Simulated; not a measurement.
Here is an unrelaxed guess for CaZrN.

```
Ca Zr N
1.0
     3.73337    0.00000    0.00000
     0.00000    3.73337    0.00000
     0.00000    0.00000    7.11720
Ca Zr N
2 2 2
Direct
  0.00000 0.00000 0.75000
  0.00000 0.00000 0.25000
  0.50000 0.50000 0.00000
  0.50000 0.50000 0.50000
  0.50000 0.00000 0.50000
  0.00000 0.50000 0.00000
```

Computed with DFT PBE, scalar-relativistic, plane waves, PAW. Plane waves to 420 eV, a k mesh through Γ of 6×6×4 on the computed 6-atom cell and Gaussian smearing (0.10 eV); no spin polarisation.

The zero of energy is the elements' standard structures at the same level (N₂ as a molecule); no fitted shifts are applied.

Question: Estimate its pressure, forces and energy as it stands.

Answer: The pressure is 38.1 GPa (the mean over three directions, positive in compression), the largest force is 0.00 eV/Å (symmetry fixes the atoms), and the energy is +0.09 eV/atom against the elements. The shortest distance is 1.87 Å.

Question: How much does it gain on relaxing, and where does it end?

Answer: Relaxing gains about 0.59 eV/atom (the start's value is from the coarse mesh, so the gain is rough) in 12 ionic steps and ends at −0.50 eV/atom on the finer mesh. The symmetry stays P4_2/mmc (No. 131). The volume per atom grows by 24.9 %, from 16.5 to 20.7 Å³. The shortest distance goes from 1.87 Å (Zr–N) to 2.09 Å (Zr–N). The ratio c/a of the conventional cell changes by a factor of 0.88. Conventional cell: a = 4.190 Å, c = 7.060 Å. Ca has 4 N at 2.74 Å, 8 Zr at 3.45 Å and 2 Ca at 3.53 Å; Zr has 2 N at 2.09 Å, 8 Ca at 3.45 Å and 2 Zr at 3.53 Å; N has 2 Zr at 2.09 Å and 4 Ca at 2.74 Å.

The last run used a 10×10×6 mesh (in the run's order of axes) for its 6-atom cell and Gaussian smearing of 0.10 eV. The relaxation can't lower the symmetry of the start. A structure relaxed within its symmetry needn't be a true minimum. Another cell of CaZrN relaxed alike, in P6_3mc, lies 0.35 eV/atom lower, so this cell isn't the stable form at this level.

Wall time of the runs with 6 atoms in the input, where recorded: PBE single point (2 runs), 3 to 8.8 s each; PBE cell relaxation (3 runs), 29 to 42 s each. They ran on one thread of Intel Xeon 6975P-C (Granite Rapids). Launch command: `dft run input.yaml --threads 1 --pin off --max-ram 2560MiB --backend cpu --events-out ev --progress --plain --runs-dir out`. This isn't a like-for-like benchmark. The hosts were shared, and the program was a development build.
